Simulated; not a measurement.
## FeF₃, relaxation

Input:

```yaml
crystal:
  lattice:
    - [3.94654544, 0.0, 0.0]
    - [0.0, 3.94654544, 0.0]
    - [0.0, 0.0, 3.94654544]
  atoms:
    - { symbol: Fe, position: [0.0, 0.0, 0.0], spin: 4.0 }
    - { symbol: F, position: [0.5, 0.0, 0.0] }
    - { symbol: F, position: [0.0, 0.5, 0.0] }
    - { symbol: F, position: [0.0, 0.0, 0.5] }
kpoints:
  mp_grid: { grid: [6, 6, 6], shift: [0, 0, 0] }
magnetization:
  spin_polarized: true
scf:
  occupations: { method: fermi_dirac }
  lower_state_search: "off"
hamiltonian:
  pseudopotentials: { kind: paw }
  xc: pbe
  hubbard:
    sites: [{ species: Fe, l: d, u_eff: 1.66 }]
    projectors: all-electron-ortho-atomic
basis:
  ecutwfc: 420
  fft_grid_basis: typed
relax:
  max_steps: 60
  cell: { p_target: 0.0 }
output:
  forces: true
  stress: true
  eigenvalues: true
  bader: true
  populations: true
  elf: true
  write_potential: true
  volumetric_format: npy
  dos:
    e_range: [-12, 8]
    de: 0.05
    projected: { site_lists: { F: [F], Fe: [Fe] } }
  write_density: true
checkpoint:
  read: saved_state
```

Launch command:

```bash
dft run input.yaml --threads 2 --pin off --max-ram 4096MiB --backend cpu --events-out ev --progress --plain --runs-dir out
```

Origin of the cell: a known structure type with other elements, at an estimated volume, so it need not be a known compound.

The smearing width isn't typed, so it takes its default of 0.1 eV.

The saved state is a converged single point of the same cell, with its larger moments on Fe1 up.

Output (shortened):

```
SCF iter   1: F=—  HF=-6905.050872 eV  Δρ=9.33e-3  dr2=7.23e-3  dr2_m=3.61e-3  M=4.998 μB ∫|m|=5.011 μB
SCF iter   2: F=—  HF=-6905.117464 eV  Δρ=5.14e-3  dr2=3.55e-3  dr2_m=9.29e-5  M=4.998 μB ∫|m|=5.005 μB
SCF iter   3: F=—  HF=-6905.183681 eV  Δρ=3.71e-4  dr2=7.96e-5  dr2_m=2.35e-6  M=4.998 μB ∫|m|=5.005 μB
SCF iter   4: F=—  HF=-6905.184307 eV  Δρ=1.45e-4  dr2=1.46e-5  dr2_m=9.46e-7  M=4.998 μB ∫|m|=5.005 μB
SCF iter   5: F=—  HF=-6905.184341 eV  Δρ=1.22e-4  dr2=6.98e-6  dr2_m=1.91e-6  M=4.998 μB ∫|m|=5.005 μB
SCF iter   6: F=—  HF=-6905.184348 eV  Δρ=4.31e-5  dr2=4.97e-7  dr2_m=4.55e-7  M=4.998 μB ∫|m|=5.005 μB
SCF iter   7: F=—  HF=-6905.184349 eV  Δρ=3.34e-5  dr2=2.83e-7  dr2_m=3.85e-7  M=4.998 μB ∫|m|=5.005 μB
SCF iter   8: F=—  HF=-6905.184350 eV  Δρ=1.94e-5  dr2=1.02e-7  dr2_m=1.65e-7  M=4.998 μB ∫|m|=5.005 μB
SCF iter   9: F=-6905.184350 eV  HF=-6905.184350 eV  Δρ=1.15e-5  dr2=8.34e-8  dr2_m=2.08e-8  M=4.998 μB ∫|m|=5.005 μB
relax step   1: F+E_penalty+E_count = -6905.184350 eV  Δ(F+E_penalty+E_count) = +0.000e0 eV  max|allowed force component| = 0.0 eV/Å  Δτ_max = 0.0000 Å  P = -2.002 GPa  Ω = 61.468 Å³  (9 SCF […]
relax step   2: F+E_penalty+E_count = -6905.193456 eV  Δ(F+E_penalty+E_count) = -9.106e-3 eV  max|allowed force component| = 0.0 eV/Å  Δτ_max = 0.0000 Å  P = -0.858 GPa  Ω = 60.754 Å³  energy […]
relax step   3: F+E_penalty+E_count = -6905.196841 eV  Δ(F+E_penalty+E_count) = -3.385e-3 eV  max|allowed force component| = 0.0 eV/Å  Δτ_max = 0.0000 Å  P = +0.024 GPa  Ω = 60.230 Å³  energy […]
relax step   4: F+E_penalty+E_count = -6905.192648 eV  Δ(F+E_penalty+E_count) = +4.193e-3 eV  max|allowed force component| = 0.0 eV/Å  Δτ_max = 0.0000 Å  P = -0.120 GPa  Ω = 60.230 Å³  stress off target by 1.20e-1 GPa […]
relax step   5: F+E_penalty+E_count = -6905.192939 eV  Δ(F+E_penalty+E_count) = -2.912e-4 eV  max|allowed force component| = 0.0 eV/Å  Δτ_max = 0.0000 Å  P = -0.004 GPa  Ω = 60.161 Å³  energy […]
relax step   6: F+E_penalty+E_count = -6905.192718 eV  Δ(F+E_penalty+E_count) = +2.210e-4 eV  max|allowed force component| = 0.0 eV/Å  Δτ_max = 0.0000 Å  P = -0.008 GPa  Ω = 60.161 Å³  stress off target by 8.49e-3 GPa […]
SCF 6 converged in 6 iterations: F = -6905.192718 eV  dr2 = 1.07e-11
basis re-selected at this cell: Δ(F+E_penalty+E_count) = +2.210e-4 eV, ΔP = -0.005 GPa vs the last step (what re-selecting the basis moved, of the pressure what is left beyond the Pulay corre […]
SCF converged after 6 iterations
Magnetization: 4.9975 μB (20.9987 up, 16.0013 down)
Absolute magnetization: 5.0040 μB (∫|ρ↑−ρ↓|, with the PAW one-centre terms)
Spin contamination: 0.0027 ħ² per cell (⟨S²⟩ above its minimum at these occupations)
Per-site moments (μB) at R_I (Å): [(4.025635, 0.808162), (0.192721, 0.808162), (0.192721, 0.808162), (0.192721, 0.808162)]
Free energy (F): -6905.192718 eV
Harris-Foulkes:  -6905.192718 eV  (|F-HF|=3.00e-11)
Internal energy: -6905.191157 eV  (E = F + TS)
E sigma→0 (E₀):  -6905.191938 eV
Entropy (-TS):   -0.001562 eV (-0.390 meV/atom)
Fermi energy:    2.215826 eV
--- Per-component energies (eV) ---
  E_band       = -654.561795
  E_kinetic    = 946.722568
  E_local      = -5792.562221  (includes V_loc(G=0)·N_el)
  E_nonlocal   = 446.798529
  E_hartree    = 2345.933873
  E_xc         = -351.119488
  E_vxc        = -450.282338  (∫ρ·V_xc dr)
  E_hubbard    = 0.528218  (on-site DFT+U / exact-exchange correction)
  E_vhub       = -3.663120  (the Hubbard potential's part of the band-sum identity)
  E_paw        = -1967.354490  (= ΣΔE_a)
  E_vpaw       = -493.449987  (= ΣTr[D̂ρ^β])
  E_aug_tail   = 0.007105  (compensation charges beyond the density's cutoff)
  E_ewald      = -2534.145249
  E_smearing   = -0.001562  (= −TS)
  Σ components = -6905.192718   (vs F -6905.192718, Δ=0.00e0)
--- Forces (eV/Å), atoms counted from 1 ---
  atom   1  Fe     0.000000     0.000000    -0.000000
  atom   2  F      0.000000    -0.000000    -0.000000
  atom   3  F      0.000000     0.000000    -0.000000
  atom   4  F     -0.000000     0.000000    -0.000000
  max |Σ_I F_I| component: 0.0 eV/Å
--- Stress (GPa, compression-positive) ---
       -0.008494      -0.000000       0.000000
       -0.000000      -0.008494      -0.000000
        0.000000      -0.000000      -0.008494
  P = ⅓ Tr σ = -0.0085 GPa (-0.085 kbar)
Occupation matrices written to <dir>
--- Relaxed structure (4 steps of the walk, 4 accepted, 2 SCFs on fresh bases) ---
  F+E_penalty+E_count = -6905.192718 eV   max|allowed force component| = 0.0 eV/Å   (the final SCF, on the basis selected at the relaxed cell)
  cell:  # Å, volume = 60.1608 Å³
    - [3.918362, 0.0, 0.0]
    - [0.0, 3.918362, 0.0]
    - [0.0, 0.0, 3.918362]
  atoms:
    - { symbol: Fe, position: [0.0, 0.0, 0.0] }
    - { symbol: F, position: [0.5, 0.0, 0.0] }
    - { symbol: F, position: [0.0, 0.5, 0.0] }
    - { symbol: F, position: [0.0, 0.0, 0.5] }
--- Löwdin populations: 4 sites ---
  site symbol       q [e]    m [muB]
     0     Fe     14.1409     4.1959
     1      F      7.5755     0.2542
     2      F      7.5755     0.2542
     3      F      7.5755     0.2542
  spilling = 0.003583 (of n_electrons = 37.000000)
--- Bader charges: 4 sites ---
  site symbol  charge [e]  shift [e]    m [muB]
     0     Fe      2.0722     0.0020     4.3334
     1      F     -0.6907     0.0007     0.2213
     2      F     -0.6907     0.0007     0.2213
     3      F     -0.6907     0.0007     0.2213
  estimated error of the sums over rays = 2.3e-4 e
```

Before:

Space group Pm-3m (No. 221); the run's cell has a = 3.947 Å, b = 3.947 Å, c = 3.947 Å, α = 90.00°, β = 90.00°, γ = 90.00°. Shortest distances: F–Fe 1.97 Å, F–F 2.79 Å.

After:

Space group Pm-3m (No. 221); the run's cell has a = 3.918 Å, b = 3.918 Å, c = 3.918 Å, α = 90.00°, β = 90.00°, γ = 90.00°. Shortest distances: F–Fe 1.96 Å, F–F 2.77 Å.

```yaml
Free_energy_lowered_by: 2.1 meV/atom
Volume_change: -2.13 %
Final_pressure: -0.01 GPa
Relaxation_steps_listed: 6
Site_moments_at_the_end_small_spheres_which_read_low: Fe1 +4.0 μB
Total_moment: 5.00 μB
```

Caveats: the magnetic state was chosen at the start cell and may not be the lowest after relaxing; the relaxation held the start's symmetry, so the end may be a saddle point.

It ran for 23 s on 2 threads of AMD EPYC 7R43 64-Core Processor (Zen 3), on a shared host, peak memory 0.42 GiB, from a saved density.
